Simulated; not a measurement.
input.yaml

```yaml
crystal:
  lattice:
    - [-5.0116399174, 4.9999209324, 2.7180073087]
    - [4.9999209324, -5.0116399174, 2.7180073087]
    - [5.0377405449, 5.0377405449, -2.7394706511]
  atoms:
    - { symbol: Cs, position: [0.9998179965, 0.0001820035, 0.0] }
    - { symbol: Cs, position: [0.7501820035, 0.2498179965, 0.5] }
hamiltonian:
  xc: pbe
  pseudopotentials:
    kind: paw
    paw:
      Cs: "pseudopotentials/Cs.paw"
basis:
  ecutwfc: 420
  fft_grid_basis: typed
kpoints:
  mp_grid: { grid: [11, 11, 8], shift: [0, 0, 0] }
magnetization:
  spin_polarized: false
scf:
  occupations: { method: fermi_dirac, width: 0.1 }
output:
  stress: true
```

and its output:

```
Engine: dft, x86_64-unknown-linux-gnu
Pseudopotentials: kind: paw
Pseudopotential: Cs, paw, valence charge 9, recommended cutoff 420 eV (normal) 
Functional definition: PBE
  parameter kappa = 0.804
  parameter beta = 0.06672455060314922
  exchange = pbe_x(kappa = kappa, mu = beta*pi^2/3)
  correlation = pbe_c(beta = beta)
Crystal: 2 atoms, lattice volume = 273.847 Å³
Basis set: ecut = 420 eV, 5321 PW (Γ)
Bands: 13, of which v1, the nominal top of the filled ones, is band 9 counted from 1 (8 counted from 0)
Symmetry: 4 space group operations
Space group: C2/c (ITA 15), of the structure as read, at distance tolerance 6.5e-5 Å
k-points: 270 of 968
Non-local potential: Cs, projectors of the file, l = 0: 3, l = 1: 2, l = 2: 2, l = 3: 2
PAW form: soft (Blöchl's): semilocal exchange-correlation on the pseudo side does not see the compensation charge
PAW one-centre angular grid: Cs, 194 points (default); XC on 64 Gauss nodes
Initial density: superposition of atomic densities (neutral atoms: chi_scale 0, normalization atom), corrected by the library's trained network
Initial wavefunctions: pseudopotential atomic-orbital guess
Functional: x = pbe(κ = 0.804, μ = 0.2195149727645171), c = pbe(β = 0.06672455060314922)
SCF iter   1: F=—  HF=-11341.438683 eV  |F-HF|=—  |Δ(HF+E_count)|=         —  Δρ=3.93e-4  dr2=6.21e-4  ethr=1.77e-3  ⟨swp⟩=6.3  Hψ=23308  notcnv=0
SCF iter   2: F=—  HF=-11341.439555 eV  |F-HF|=—  |Δ(HF+E_count)|=   8.72e-4  Δρ=2.27e-4  dr2=2.65e-4  ethr=3.45e-6  ⟨swp⟩=2.6  Hψ=8604  notcnv=0
SCF iter   3: F=—  HF=-11341.439944 eV  |F-HF|=—  |Δ(HF+E_count)|=   3.90e-4  Δρ=7.35e-5  dr2=5.42e-5  ethr=1.47e-6  ⟨swp⟩=2.9  Hψ=6660  notcnv=0
SCF iter   4: F=—  HF=-11341.440003 eV  |F-HF|=—  |Δ(HF+E_count)|=   5.84e-5  Δρ=3.30e-5  dr2=1.05e-5  ethr=3.01e-7  ⟨swp⟩=2.0  Hψ=4137  notcnv=0
SCF iter   5: F=—  HF=-11341.440007 eV  |F-HF|=—  |Δ(HF+E_count)|=   4.40e-6  Δρ=9.02e-6  dr2=5.73e-7  ethr=5.81e-8  ⟨swp⟩=2.8  Hψ=5833  notcnv=0
SCF iter   6: F=-11341.440008 eV  HF=-11341.440008 eV  |F-HF|=3.11e-8  |Δ(HF+E_count)|=   7.46e-7  Δρ=2.31e-6  dr2=3.03e-8  ethr=5.56e-10  ⟨swp⟩=4.9  Hψ=12668  notcnv=0
SCF 1 converged in 6 iterations: F = -11341.440008 eV  dr2 = 3.03e-8
SCF converged after 6 iterations
Free energy (F): -11341.440008 eV
Harris-Foulkes:  -11341.440008 eV  (|F-HF|=3.11e-8)
Internal energy: -11341.360661 eV  (E = F + TS)
E sigma→0 (E₀):  -11341.400334 eV
Entropy (-TS):   -0.079347 eV (-39.673 meV/atom)
Fermi energy:    1.554077 eV
--- Per-component energies (eV) ---
  E_band       = -199.080948
  E_kinetic    = 280.896594
  E_local      = -863.807518  (includes V_loc(G=0)·N_el)
  E_nonlocal   = 60.375124
  E_hartree    = 306.765114
  E_xc         = -345.288948
  E_vxc        = -248.463044  (∫ρ·V_xc dr)
  E_paw        = -10133.491230  (= ΣΔE_a)
  E_vpaw       = -41.614729  (= ΣTr[D̂ρ^β])
  E_aug_tail   = -0.000003  (compensation charges beyond the density's cutoff)
  E_ewald      = -646.809794
  E_smearing   = -0.079347  (= −TS)
  E_closure    = 0.000000  (closes the sum)
  Σ components = -11341.440008   (vs F -11341.440008, Δ=0.00e0)
--- Stress (GPa, compression-positive) ---
       -0.144953       0.003447      -0.000299
        0.003447      -0.144953      -0.000299
       -0.000299      -0.000299      -0.167233
  P = ⅓ Tr σ = -0.1524 GPa (-1.524 kbar)
```

Time and hardware: the PBE equation of state behind this (2 atoms in its input) took 61 s on one thread (processor not recorded). The program was a development build.
